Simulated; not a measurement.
The cell below belongs to a search over invented structures; it isn't taken from experiment.

Input and command of a plane-wave DFT calculation:

```yaml
crystal:
  lattice:
    - [4.6110131, 0.0, 0.0]
    - [0.0, 4.6110131, 0.0]
    - [0.0, 0.0, 12.9924062]
  atoms:
    - { symbol: Cd, position: [0.5, 0.0, 0.629734] }
    - { symbol: Cd, position: [0.0, 0.5, 0.888162] }
    - { symbol: Cd, position: [0.5, 0.0, 0.111838] }
    - { symbol: Cd, position: [0.0, 0.5, 0.370266] }
    - { symbol: Te, position: [0.5, 0.5, 0.240915] }
    - { symbol: Te, position: [0.0, 0.0, 0.5] }
    - { symbol: Te, position: [0.5, 0.5, 0.759085] }
    - { symbol: Se, position: [0.0, 0.0, 0.0] }
basis:
  ecutwfc: 420
kpoints:
  mp_grid: { grid: [8, 8, 4] }
hamiltonian:
  xc: pbe
scf:
  occupations: { method: gaussian, width: 0.02 }
output:
  forces: true
  stress: true
  eigenvalues: true
  write_density: true
  write_potential: true
  elf: true
  volumetric_format: npy
relax:
  adjacent_minimum: "off"
  f_tol: 0.01
  max_steps: 80
  cell: { stress_tol: 0.05 }
```

```bash
dft run input.yaml --threads 4 --pin off --max-ram 8192MiB --backend cpu --events-out ev --progress --plain --runs-dir out
```

Processor: Arm Neoverse N1, 4 threads, on a host shared with other jobs.

Task: How long does it run, and how much memory does it take?

Result: About 110 s, peak memory 1.3 GiB. It solves 87 bands at 45 k points (after reduction by symmetry) with about 5419 plane waves (on the last cell), in 13 SCF iterations over 2 ionic steps.
